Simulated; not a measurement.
**Mo3Se4 under strain: Field gradients at the nuclei**

The cell is a COD entry, relaxed with PBE at fixed cell and then changed (z stretched by 2 %, ions relaxed).

```
Mo Se
1.0
     4.77250    2.75540    3.81140
    -4.77250    2.75540    3.81140
     0.00000   -5.51081    3.81140
Mo Se
6 8
Direct
  0.22609 0.41494 0.54885
  0.54885 0.22609 0.41494
  0.41494 0.54885 0.22609
  0.77391 0.58506 0.45115
  0.45115 0.77391 0.58506
  0.58506 0.45115 0.77391
  0.38250 0.12564 0.74766
  0.74766 0.38250 0.12564
  0.12564 0.74766 0.38250
  0.61750 0.87436 0.25234
  0.25234 0.61750 0.87436
  0.87436 0.25234 0.61750
  0.21980 0.21980 0.21980
  0.78020 0.78020 0.78020
```

Atom numbers follow the list; atoms alike are taken as one site, whose name carries the number of the first.

The numbers come from a DFT calculation (PBE, plane waves and PAW, scalar-relativistic, 420 eV cutoff, Γ-centred 6×6×6 k-points, Fermi–Dirac smearing 0.05 eV).

V_zz is the principal component of the electric field gradient with the largest magnitude, η = (V_xx − V_yy)/V_zz and C_Q = eQV_zz/h. Directions are in the Cartesian axes of the cell vectors above, for the atom listed; none is given where the gradient is under 0.02 or η is above 0.95.

(1) Which values are expected at the nuclei?

## Answers

(1) 

| site | first atom | first shell | V_zz (10²¹ V/m²) | η | direction of V_zz (x, y, z) |
| --- | --- | --- | --- | --- | --- |
| Mo | 1 | 5 Se at 2.55–2.63 Å; also 4 Mo at 2.68–2.83 Å | 2.97 | 0.73 | 0.81 -0.58 0.00 |
| Se7 | 7 | 4 Mo at 2.55–2.63 Å | -8.74 | 0.71 | 0.37 0.07 0.93 |
| Se13 | 13 | 3 Mo at 2.55 Å | -3.90 | 0.00 | 0.00 0.00 1.00 |

An axis of threefold or higher order runs through Se13, so V_zz lies along it and η is zero.

With no gap above 0.1 eV, as in a metal, the gradients can converge slowly in k. Without spin–orbit coupling (the program notes it for Mo) the gradients can shift by some per cent, and by up to a factor of two, as the program warns.

Run time: the run behind this (14 atoms in its input) took 91 s of wall time on 4 threads of Intel Xeon Platinum 8259CL (Skylake/Cascade Lake), with a peak memory of 2 GiB. Launch command: `dft run input.yaml --threads 4 --pin off --max-ram 8192MiB --backend cpu --events-out ev --progress --plain --runs-dir out`. The host was shared, so the time is rough. The program was a development build.
